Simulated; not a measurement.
These are results of DFT PBE, scalar-relativistic, plane waves, PAW, not measurements. Each cell gets a short relaxation within its symmetry: 420 eV, a coarse mesh through Γ, smearing of 0.2 eV, at most 16 steps to 0.08 eV/Å and 0.8 GPa. Magnetic atoms start with parallel moments. Energies are free energies per atom, good to about 0.1 eV/atom between metallic cells, end volumes are rough, and groups of ends are read at 0.1 Å.

Two unrelaxed guesses for Mn3B4:

Cell 1.

```cif
data_structure
_symmetry_space_group_name_H-M 'R-3m:H'
_symmetry_Int_Tables_number 166
_cell_length_a 3.0000
_cell_length_b 3.0000
_cell_length_c 24.6000
_cell_angle_alpha 90.000
_cell_angle_beta 90.000
_cell_angle_gamma 120.000
_cell_volume 191.74
loop_
_atom_site_label
_atom_site_type_symbol
_atom_site_symmetry_multiplicity
_atom_site_Wyckoff_symbol
_atom_site_fract_x
_atom_site_fract_y
_atom_site_fract_z
_atom_site_occupancy
Mn1 Mn 6 c 0.00000 0.00000 0.12360 1
Mn2 Mn 3 a 0.00000 0.00000 0.00000 1
B1 B 6 c 0.33333 0.66667 0.06177 1
B2 B 6 c 0.66667 0.33333 0.06183 1
```

Cell 2.

```cif
data_structure
_symmetry_space_group_name_H-M 'P6/mmm'
_symmetry_Int_Tables_number 191
_cell_length_a 4.1055
_cell_length_b 4.1055
_cell_length_c 5.7130
_cell_angle_alpha 90.000
_cell_angle_beta 90.000
_cell_angle_gamma 120.000
_cell_volume 83.39
loop_
_atom_site_label
_atom_site_type_symbol
_atom_site_symmetry_multiplicity
_atom_site_Wyckoff_symbol
_atom_site_fract_x
_atom_site_fract_y
_atom_site_fract_z
_atom_site_occupancy
Mn1 Mn 2 c 0.33333 0.66667 0.00000 1
Mn2 Mn 1 b 0.00000 0.00000 0.50000 1
B1 B 2 d 0.33333 0.66667 0.50000 1
B2 B 2 e 0.00000 0.00000 0.16980 1
```

Problem. Compare their energies before and after the relaxation.

Solution. As given, cell 1 is lower by 1.34 eV/atom. Relaxed, cell 1 is lower by 0.96 eV/atom, so the order holds. Cell 1 goes from R-3m at 9.1 Å³/atom to R-3m at 8.3 Å³/atom and gains 0.09 eV/atom. Cell 2 goes from P6/mmm at 11.9 Å³/atom to P6/mmm at 9.6 Å³/atom and gains 0.47 eV/atom. The closest pair in cell 1 goes from B–B at 1.73 Å to B–B at 1.71 Å. The closest pair in cell 2 goes from Mn–B at 1.89 Å to B–B at 1.65 Å. At the end: counting B atoms around Mn (those within 1.25 times the shortest such distance or 1.15 times the sum of covalent radii; a slash parts the counts of unlike sites), cell 1 has Mn 6/12 and cell 2 has Mn 6/8. Cell 1 holds B–B nets (shortest 1.71 Å); cell 2 holds B–B pairs (shortest 1.65 Å).

Other magnetic orders may lie lower.

Cost: of two of the runs behind this (PBE cell relaxation; inputs of 7 atoms), the shorter needed 23 s of wall time and the longer 52 s, on one thread of Intel Xeon Gold 6455B (Sapphire Rapids). Launch command: `dft run input.yaml --threads 1 --pin off --max-ram 2560MiB --backend cpu --events-out ev --progress --plain --runs-dir out`. The hosts were shared, and the program was a development build.
